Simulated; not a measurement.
# rocksalt-structured YP

Method: PBEsol, scalar-relativistic; no spin polarisation; PAW, 420 eV, Γ-centred 10×10×10 mesh, 0.05 eV Gaussian smearing; PAW files: the program's generated set soft_2.

Space group Fm-3m (No. 225). a = 5.604 Å, b = 5.604 Å, c = 5.604 Å, α = 90.00°, β = 90.00°, γ = 90.00°
```
atom  site  symmetry       x       y       z
   Y    4b      m-3m  0.5000  0.0000  0.0000
   P    4a      m-3m  0.0000  0.0000  0.0000
```

The start was a prototype's sites filled with these elements; the Crystallography Open Database holds the compound in this structure.

Cell and atoms are those of this level's equilibrium.

The run used a cell of 2 atoms; the mesh refers to it.

| Item | Value |
| --- | --- |
| Volume | 22.00 Å³/atom |
| Band gap | zero (metallic) |
| Density of states at the Fermi level | 0.10 states/(eV·atom) (so small a value isn't resolved on this mesh) |
| Formation energy from the elements (0 K, uncorrected) | -1.69 eV/atom |
| Bulk modulus (Birch–Murnaghan) | 90 GPa |
| Pressure derivative B0′ | 4.3 |

Formal charges Y³⁺, P³⁻ balance and leave closed shells on every ion, yet the run finds no gap: the anions' valence bands overlap the cations' empty bands by 1.0 eV on the mesh. A better functional would shrink the overlap, but with one this large it would likely leave a semimetal or metal.

**The experiment.** The Crystallography Open Database holds a cell as deposited of cubic YP (space group Fm-3m), temperature not stated (1991): a = 5.652 Å, 22.57 Å³/atom.

**Comparison.** The computed cell (5.604 Å, 22.00 Å³/atom) differs from the database's by −2.5 % in volume, about −0.8 % in length. PBEsol was built to cure PBE's overestimate of volumes, and the static lattice lacks thermal expansion. The database's entry may also be off.

Run times: 5 of the runs behind this (PBEsol single point; inputs of 2 atoms) needed 1.1 to 3.5 s of wall time each (median 1.1 s), on 4 threads (processor not recorded). Launch command: `dft run input.yaml --threads 4 --pin off --max-ram 4096MiB --backend cpu --events-out ev --progress --plain --runs-dir out`. The program was a development build.
